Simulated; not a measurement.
Method: DFT PBE, scalar-relativistic, plane waves, PAW. All cells share a 420 eV cutoff and Γ-centred k meshes spaced at most about 0.3 Å⁻¹ (about 0.25 or finer for metals, 2π included). No spin polarisation in the final relaxations.

Energies over the elements count from the elements' standard structures at the same level (O₂ as a molecule), with no fitted energy shifts.

A relaxed structure of ZnCd3O4 has 12.81 Å³/atom, −1.03 eV/atom against the elements, no gap on its mesh:

```cif
data_structure
_symmetry_space_group_name_H-M 'P4/mmm'
_symmetry_Int_Tables_number 123
_cell_length_a 3.3253
_cell_length_b 3.3253
_cell_length_c 9.2688
_cell_angle_alpha 90.000
_cell_angle_beta 90.000
_cell_angle_gamma 90.000
_cell_volume 102.49
loop_
_atom_site_label
_atom_site_type_symbol
_atom_site_symmetry_multiplicity
_atom_site_Wyckoff_symbol
_atom_site_fract_x
_atom_site_fract_y
_atom_site_fract_z
_atom_site_occupancy
Zn1 Zn 1 c 0.50000 0.50000 0.00000 1
Cd1 Cd 2 g 0.00000 0.00000 0.75847 1
Cd2 Cd 1 d 0.50000 0.50000 0.50000 1
O1 O 1 a 0.00000 0.00000 0.00000 1
O2 O 2 h 0.50000 0.50000 0.23188 1
O3 O 1 b 0.00000 0.00000 0.50000 1
```

Task: Te takes the place of O on the same sites, and the cell is relaxed. What changes?

Result: ZnCd3Te4 has a = 4.283 Å, c = 12.067 Å: 27.67 Å³/atom, −0.24 eV/atom against the elements, no gap on its mesh. The volume per atom changes by +115.9 % and the formation energy by +0.79 eV/atom (from unrounded values). Covalent radii: O 0.66 Å, Te 1.38 Å; electronegativities 3.44 and 2.10. The cell follows the size of the atom. Zn is surrounded by 6 Te at 2.87–3.03 Å; Cd on a site of symmetry 4/mmm is surrounded by 6 Te at 3.03–3.16 Å; Cd on a site of symmetry 4mm has 6 Te at 2.99–3.04 Å; Te on a site of symmetry 4mm is surrounded by 1 Zn at 2.87 Å and 5 Cd at 3.03–3.16 Å; 2 more sites not described.

Space group P4/mmm (No. 123). a = 4.283 Å, b = 4.283 Å, c = 12.067 Å, α = 90.00°, β = 90.00°, γ = 90.00°
```tsv
atom	site	symmetry	x	y	z
Zn	1b	4/mmm	0.0000	0.0000	0.5000
Cd	1a	4/mmm	0.0000	0.0000	0.0000
Cd	2h	4mm	0.5000	0.5000	0.2522
Te	2g	4mm	0.0000	0.0000	0.2622
Te	1d	4/mmm	0.5000	0.5000	0.5000
Te	1c	4/mmm	0.5000	0.5000	0.0000
```

The two cells were relaxed from separate starts that ended on the same group and sites; neither need be the stable form of its compound. These runs have no spin–orbit coupling, which can matter for Te. The zero gap of ZnCd3O4 P4/mmm may come from the functional, which often closes small gaps. The reference form of Te is held partly by dispersion forces, which this level lacks. Cells relaxed within their symmetry can be saddle points.

Run times: of two of the runs behind this (PBE cell relaxation; inputs of 8 atoms), the shorter needed 3.2 min of wall time and the longer 11 min, on one thread of Intel Xeon at 2.5 GHz (Skylake/Cascade Lake). Launch command: `dft run input.yaml --threads 1 --pin off --max-ram 2560MiB --backend cpu --events-out ev --progress --plain --runs-dir out`. The hosts were shared, so the times are rough. The program was a development build.
